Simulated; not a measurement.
**Polymorphs of Cu5SnO2**

Computed with an electronic-structure code, DFT PBE, scalar-relativistic, plane waves, PAW. All cells share a 420 eV cutoff and Γ-centred k meshes spaced at most about 0.3 Å⁻¹ (about 0.25 or finer for metals, 2π included). No spin polarisation.

The zero of energy is the elements' standard structures at the same level (O₂ as a molecule); no fitted shifts are applied. The references include grey tin.

All energies are static (0 K, no zero-point motion). The comparison covers the computed candidates alone. For metals, differences of a few meV/atom aren't resolved. In P-3m1 at 14.1 Å³/atom, I4/mmm at 13.6 Å³/atom, I4/mmm at 13.8 Å³/atom, P6/mmm, P4/mmm and others an odd number of electrons in the primitive cell allows no gap without spin; a larger cell or a magnetic state could open one. A magnetic state wasn't ruled out in cells without spin, among them P-3m1 at 14.1 Å³/atom, I4/mmm at 13.6 Å³/atom, I4/mmm at 13.8 Å³/atom, P6/mmm, P4/mmm and others. No Hubbard U is applied to the 3d shell of Cu.

Invented guesses were relaxed alike, and ends that match in structure were merged. ΔE counts from the first row. Coordination counts Cu or Sn atoms around O (for each partner element, those within 1.25 times its shortest distance or 1.15 times the sum of covalent radii, where it is the nearest in units of that sum or under 1.3; a plus sign parts groups by distance over the sum of covalent radii). The ends were matched against large subsets of the Crystallography Open Database and the Materials Project, so a missing match doesn't prove that a structure is unreported.

```csv
#,reached from,type and space group,atoms,Å³/atom,coordination,ΔE (meV/atom),gap on mesh (eV),in databases
1,a cell proposed by chemical analogy,P-3m1 (No. 164),8,14.1,O 4,0,0.00,no match
2,a cell proposed by chemical analogy,I4/mmm (No. 139),8,13.6,O 4,79,0.00,no match
3,a cell proposed by chemical analogy,I4/mmm (No. 139),8,13.8,O 4,88,0.00,no match
4,random cell,P6/mmm (No. 191),8,12.6,O 2+3,106,0.00,no match
5,a cell proposed by chemical analogy,P4/mmm (No. 123),8,14.8,O 4,107,0.00,no match
6,a cell proposed by chemical analogy,P-3m1 (No. 164),8,14.0,O 4,110,0.00,no match
```

The lowest: Space group P-3m1 (No. 164), trigonal, a = 3.119 Å, c = 13.387 Å. Cu on a site of symmetry 3m has 1 O at 2.16 Å and 3 Cu at 2.46 Å; Cu on a second site of symmetry 3m has 6 Cu at 2.46–2.48 Å; Cu on a site of symmetry -3m is surrounded by 6 Cu at 2.48 Å; Sn has 6 O at 2.14 Å and 6 Sn at 3.12 Å; O has 3 Sn at 2.14 Å and 1 Cu at 2.16 Å. Its energy over the elements is −0.19 eV/atom. Whether it is stable depends on the other phases of the system, which aren't compared here. An observed structure of this formula, if there is one, may be missing.

```yaml
crystal:
  lattice:
    - [3.11876, 0.00000, 0.00000]
    - [-1.55938, 2.70092, 0.00000]
    - [0.00000, 0.00000, 13.38719]
  atoms:
    - { symbol: Cu, position: [0.66667, 0.33333, 0.75292] }
    - { symbol: Cu, position: [0.33333, 0.66667, 0.24708] }
    - { symbol: Cu, position: [0.66667, 0.33333, 0.37271] }
    - { symbol: Cu, position: [0.00000, 0.00000, 0.50000] }
    - { symbol: Cu, position: [0.33333, 0.66667, 0.62729] }
    - { symbol: Sn, position: [0.00000, 0.00000, 0.00000] }
    - { symbol: O, position: [0.66667, 0.33333, 0.91395] }
    - { symbol: O, position: [0.33333, 0.66667, 0.08604] }
```

The second: Space group I4/mmm (No. 139), tetragonal, a = 3.774 Å, c = 15.291 Å. Cu on a site of symmetry 2mm has 2 O at 1.97 Å, 4 Cu at 2.67 Å, 2 Cu at 2.91 Å and 2 Sn at 2.91 Å; Cu on a site of symmetry 4/mmm is surrounded by 4 Sn at 2.67 Å, 2 O at 2.78 Å and 8 Cu at 2.91 Å; Sn is surrounded by 4 Cu at 2.67 Å and 8 Cu at 2.91 Å; around O lie 4 Cu at 1.97 Å and 1 Cu at 2.78 Å. Counting Cu or Sn atoms around O, the first and the second both have O 4. Cells relaxed within their symmetry can be saddle points. Some types were kept out of the candidates beforehand, so the set may lack a known form.
